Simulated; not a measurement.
**ZrS2: one input, then a changed one**

The cell was built from the fluorite type and relaxed in the same program, and has space group Fm-3m; it needn't be a known or the stable phase.

First run: DFT, PBE, PAW with the program's default frozen-core files, scalar-relativistic.

Command: `dft run input.yaml --threads 1 --pin off --max-ram 3072MiB --backend cpu --events-out ev --progress --plain --runs-dir out` The run took about 35 s on 1 thread of a shared machine.

```yaml
crystal:
  lattice:
    - [0.0, 3.1314744979, 3.1314744979]
    - [3.1314744979, 0.0, 3.1314744979]
    - [3.1314744979, 3.1314744979, 0.0]
  atoms:
    - { symbol: Zr, position: [0.0, 0.0, 0.0] }
    - { symbol: S, position: [0.25, 0.25, 0.25] }
    - { symbol: S, position: [0.75, 0.75, 0.75] }
kpoints:
  mp_grid: { grid: [12, 12, 12] }
  band_path:
    path:
      - [0.0, 0.0, 0.0]
      - [0.5, 0.0, 0.5]
      - [0.625, 0.25, 0.625]
      - [0.375, 0.375, 0.75]
      - [0.0, 0.0, 0.0]
      - [0.5, 0.5, 0.5]
      - [0.5, 0.25, 0.75]
      - [0.5, 0.0, 0.5]
    npoints: 8
scf:
  occupations: { method: fermi_dirac, width: 0.05 }
hamiltonian:
  xc: pbe
  pseudopotentials: { kind: paw }
output:
  forces: true
  stress: true
  eigenvalues: true
  efg: { contact_densities: true }
  populations: true
  bader: true
  dos: { projected: true, de: 0.2, e_range: [-14, 8] }
  write_density: true
  write_potential: true
  elf: true
  volumetric_format: npy
```

Result: converged; pressure 0.00 GPa; no gap on the k mesh; 7 SCF iterations.

The input is then changed:

```diff
@@ -9,5 +9,5 @@
     - { symbol: S, position: [0.75, 0.75, 0.75] }
 kpoints:
-  mp_grid: { grid: [12, 12, 12] }
+  mp_grid: { grid: [8, 8, 8] }
   band_path:
     path:
@@ -32,6 +32,4 @@
   efg: { contact_densities: true }
   populations: true
-  bader: true
-  dos: { projected: true, de: 0.2, e_range: [-14, 8] }
   write_density: true
   write_potential: true
```

**Question.** What does the second run give?

**Answer.** It converged; energy at zero smearing -0.2 meV/atom from the first run; pressure -0.04 GPa; no gap on the k mesh; 7 SCF iterations.

The results part of its log:

```
SCF 1 converged in 7 iterations: F = -5991.810114 eV  dr2 = 1.93e-9
  greatest PAW one-centre occupation: 0.995 electrons in one spin orbital (limit 2), on the Zr atom at site 0 (counted from 0), in its partial waves of l = 0
NSCF: frozen V_eff on 57 k-points
SCF converged after 7 iterations
Free energy (F): -5991.810114 eV
Harris-Foulkes:  -5991.810114 eV  (|F-HF|=1.35e-8)
Internal energy: -5991.806904 eV  (E = F + TS)
E sigma→0 (E₀):  -5991.808509 eV
Entropy (-TS):   -0.003210 eV (-1.070 meV/atom)
Fermi energy:    9.953726 eV
--- Per-component energies (eV) ---
  E_band       = -125.710727
  E_kinetic    = 546.464882
  E_local      = -985.686073  (includes V_loc(G=0)·N_el)
  E_nonlocal   = 134.937611
  E_hartree    = 317.523327
  E_xc         = -357.138032
  E_vxc        = -367.416395  (∫ρ·V_xc dr)
  E_paw        = -4153.730891  (= ΣΔE_a)
  E_vpaw       = -89.057199  (= ΣTr[D̂ρ^β])
  E_aug_tail   = 0.000025  (compensation charges beyond the density's cutoff)
  E_ewald      = -1494.177753
  E_smearing   = -0.003210  (= −TS)
  E_closure    = 0.000000  (closes the sum)
  Σ components = -5991.810114   (vs F -5991.810114, Δ=0.00e0)
--- Forces (eV/Å), atoms counted from 1 ---
  atom   1  Zr    -0.00000000     0.00000000    -0.00000000
  atom   2  S      0.00000000     0.00000000     0.00000000
  atom   3  S     -0.00000000     0.00000000     0.00000000
  max |Σ_I F_I| component: 5.78e-17 eV/Å
--- Stress (GPa, compression-positive) ---
       -0.037572       0.000000      -0.000000
       -0.000000      -0.037572       0.000000
        0.000000       0.000000      -0.037572
  P = ⅓ Tr σ = -0.0376 GPa (-0.376 kbar)
--- PAW observables at the nuclei: V_zz in 10²¹ V/m², potentials from the cell's mean, atoms counted from 1 ---
  atom   1  Zr V_zz =    +0.000000   η = 0.0000   by run symmetry: forbidden
            electrostatic potential = -5921.569953 V   contact ρ = 490518.425311 e/Å³
  atom   2  S  V_zz =    -0.000000   η = 0.0000   by run symmetry: forbidden
            electrostatic potential = -1636.191701 V   contact ρ = 19768.093664 e/Å³
  atom   3  S  V_zz =    -0.000000   η = 0.0000   by run symmetry: forbidden
            electrostatic potential = -1636.191701 V   contact ρ = 19768.093664 e/Å³
--- Band table (eV; the first three rows and the last of 29) ---
  k-point 0: bands = ["-40.4839", "-18.4297", "-18.4297", "-18.4297", "-4.4952", "-1.2765", "4.5658", "4.5658", "4.5658", "8.9635", "8.9635", "8.9635", "9.8693", "9.8693", "14.5406", "14.5406"]
  k-point 1: bands = ["-40.4836", "-18.4383", "-18.4308", "-18.4308", "-4.3666", "-1.4749", "4.6676", "4.6676", "4.9206", "8.4094", "8.4094", "8.5171", "10.3839", "10.3839", "13.2122", "14.0145"]
  k-point 2: bands = ["-40.4829", "-18.4590", "-18.4336", "-18.4336", "-4.0166", "-1.9233", "4.9370", "4.9370", "5.7283", "7.5834", "7.7266", "7.7266", "10.7337", "10.7337", "12.1613", "13.7821"]
  k-point 28: bands = ["-40.4811", "-18.4696", "-18.4696", "-18.4485", "-2.8180", "-2.8180", "4.1232", "4.3649", "6.5300", "6.5300", "7.8733", "9.7539", "10.7218", "11.0584", "12.2400", "12.2400"]
--- Löwdin populations: 3 sites ---
  site symbol       q [e]
     0     Zr     11.0790
     1      S      6.3971
     2      S      6.3971
  spilling = 0.005278 (of n_electrons = 24.000000)
```
